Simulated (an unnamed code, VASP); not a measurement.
## One calculation of Nb2Si, two programs

```
CELL_PARAMETERS angstrom
3.48019 0.00000 0.00000
-1.74009 3.01393 0.00000
0.00000 0.00000 29.16017
ATOMIC_POSITIONS crystal
Nb 0.33333 0.66667 0.24465
Nb 0.66667 0.33333 0.33834
Si 0.00000 0.00000 0.29149
```

Change from the starting cell: species swapped into a sheet of the M2X type.

Alike in both runs: functional PBE; k mesh 15 × 15 × 1; occupations gaussian, width 0.1 eV; no spin polarisation.

The unnamed code relaxed the structure, and its values are those at the end. VASP's run is a single point on that final structure, the one shown.

|  | VASP | unnamed code |
| --- | --- | --- |
| version | VASP 6.6.1 | unnamed code |
| potentials or method | VASP PAW PBE potentials, release 64 (Nb_sv, Si) | scalar-relativistic, plane waves, PAW |
| plane-wave cutoff (eV) | 520 | 420 |
| valence electrons in the cell | 30 | 30 |

VASP gave:

```
gap on the k mesh at the Fermi level (eV) : none
rms of the force components (eV/Å)        : 0.005
```

Problem. Which values does the unnamed code return?

Solution. gap on the k mesh at the Fermi level (eV): none; rms of the force components (eV/Å): 0.001.

A gap of «none» marks a metal or a gap that the smearing closes. With one functional, cell and mesh, what is left measures potentials, basis and numerics.

Run times:

|  | unnamed code | VASP |
| --- | --- | --- |
| wall time | 26 s | not given |
| run on | 1 thread | 1 core |
| processor | Intel Xeon 6975P-C (Granite Rapids) | Intel Xeon Platinum 8559C (Emerald Rapids) |
| launch command | `dft run input.yaml --threads 1 --pin off --max-ram 2048MiB --backend cpu --events-out ev --progress --plain --runs-dir out` | `mpirun -np 1 vasp_std > vasp.out` |

Each run was timed once on a shared host, so it is rough. The unnamed code's time covers its whole relaxation, of 4 steps. The unnamed code was a development build.
